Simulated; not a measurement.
Method: DFT PBE, scalar-relativistic, plane waves, PAW. Settings: cutoff 420 eV, Γ-centred meshes spaced at most about 0.3 Å⁻¹ (2π included), Gaussian smearing. No spin polarisation.

All energies are static (0 K, no zero-point motion).

Two relaxed structures of ZnCd₂SeS₂:

A.

```cif
data_structure
_symmetry_space_group_name_H-M 'Cmc2_1'
_symmetry_Int_Tables_number 36
_cell_length_a 12.3527
_cell_length_b 7.1897
_cell_length_c 6.7789
_cell_angle_alpha 90.000
_cell_angle_beta 90.000
_cell_angle_gamma 90.000
_cell_volume 602.05
loop_
_atom_site_label
_atom_site_type_symbol
_atom_site_symmetry_multiplicity
_atom_site_Wyckoff_symbol
_atom_site_fract_x
_atom_site_fract_y
_atom_site_fract_z
_atom_site_occupancy
Zn1 Zn 4 a 0.50000 0.32663 0.01056 1
Cd1 Cd 8 b 0.33215 0.83496 0.99279 1
Se1 Se 4 a 0.50000 0.64916 0.14321 1
S1 S 8 b 0.34123 0.17331 0.11383 1
```

B.

```cif
data_structure
_symmetry_space_group_name_H-M 'P3m1'
_symmetry_Int_Tables_number 156
_cell_length_a 4.1272
_cell_length_b 4.1272
_cell_length_c 10.2349
_cell_angle_alpha 90.000
_cell_angle_beta 90.000
_cell_angle_gamma 120.000
_cell_volume 150.98
loop_
_atom_site_label
_atom_site_type_symbol
_atom_site_symmetry_multiplicity
_atom_site_Wyckoff_symbol
_atom_site_fract_x
_atom_site_fract_y
_atom_site_fract_z
_atom_site_occupancy
Zn1 Zn 1 a 0.00000 0.00000 0.00094 1
Cd1 Cd 1 b 0.33333 0.66667 0.31853 1
Cd2 Cd 1 c 0.66667 0.33333 0.68611 1
Se1 Se 1 b 0.33333 0.66667 0.57851 1
S1 S 1 c 0.66667 0.33333 0.93554 1
S2 S 1 a 0.00000 0.00000 0.23037 1
```

Question: Which is lower in energy, and by how much?

Answer: A is lower, by 29 meV/atom. A has space group Cmc2_1 (No. 36), 25.1 Å³/atom and a gap of 1.11 eV on its mesh; B has space group P3m1 (No. 156), 25.2 Å³/atom and a gap of 0.66 eV. In A, Zn has 2 S at 2.36 Å and 2 Se at 2.49–2.50 Å; Cd has 3 S at 2.57 Å and 1 Se at 2.67 Å; around Se lie 2 Zn at 2.49–2.50 Å and 2 Cd at 2.67 Å; S has 1 Zn at 2.36 Å and 3 Cd at 2.57 Å. In B, Zn has 4 S at 2.35–2.48 Å; Cd on its first site is surrounded by 3 S at 2.55 Å and 1 Se at 2.66 Å; Se has 4 Cd at 2.63–2.66 Å; around S on its first site lie 3 Zn at 2.48 Å and 1 Cd at 2.55 Å; 2 more sites not described. Both come from invented guesses.

Kohn–Sham gaps at this level usually fall short of measured ones. Cells relaxed within their symmetry can be saddle points.
